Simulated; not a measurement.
# NbN under strain: ⁹³Nb nuclear quadrupole resonance

Cell: a COD entry, relaxed with PBE at fixed cell and then changed (z stretched by 3 %, ions relaxed).

```xyz
4
Lattice="2.9670 0.0000 0.0000 -1.4835 2.5695 0.0000 0.0000 0.0000 5.7041" Properties=species:S:1:pos:R:3 pbc="T T T"
Nb    0.0000    1.7130    1.4260
Nb    1.4835    0.8565    4.2781
N     0.0000    0.0000    0.0000
N     0.0000    0.0000    2.8521
```

Atoms are numbered from 1 in the order listed; like atoms form one site, named after its first atom.

Level of theory: DFT, PBE, plane waves and PAW, scalar-relativistic, collinear spin, 420 eV cutoff, Γ-centred 18×18×9 k-points, Fermi–Dirac smearing 0.05 eV. Start moments as typed (μB): 2 on each Nb, none on the rest.

⁹³Nb: I = 9/2, Q = -320.0 mb (year-2017 value). Static lattice, zero field.

Q: The simulated lines lie at 1.32, 2.64, 3.95, 5.27 MHz. What are |C_Q|, η and |V_zz| at Nb?

A: For I = 9/2 and η = 0 the lines are |C_Q|/24 times 1, 2, 3 and 4; η shifts the lowest up most. Here |C_Q| = 31.6 MHz, η = 0.00 and |V_zz| = 4.09 × 10²¹ V/m². The calculation gives V_zz positive; the lines don't show the sign. The site has 6 N at 2.23 Å.

An axis of threefold or higher order runs through Nb, so V_zz lies along it and η is zero.

With no gap above 0.1 eV, as in a metal, the gradients can converge slowly in k. Without spin–orbit coupling (the program notes it for Nb) the gradients can shift by some per cent, and by up to a factor of two, as the program warns. The start moments die out, and the run ends without spin.

Time and hardware: the run behind this (4 atoms in its input) took 18 s (wall time) on one thread of AMD EPYC 9R14 (Zen 4), with a peak memory of 0.66 GiB. Command: `dft run input.yaml --threads 1 --pin off --max-ram 3072MiB --backend cpu --events-out ev --progress --plain --runs-dir out`. The host was shared with other jobs. The program was a development build.
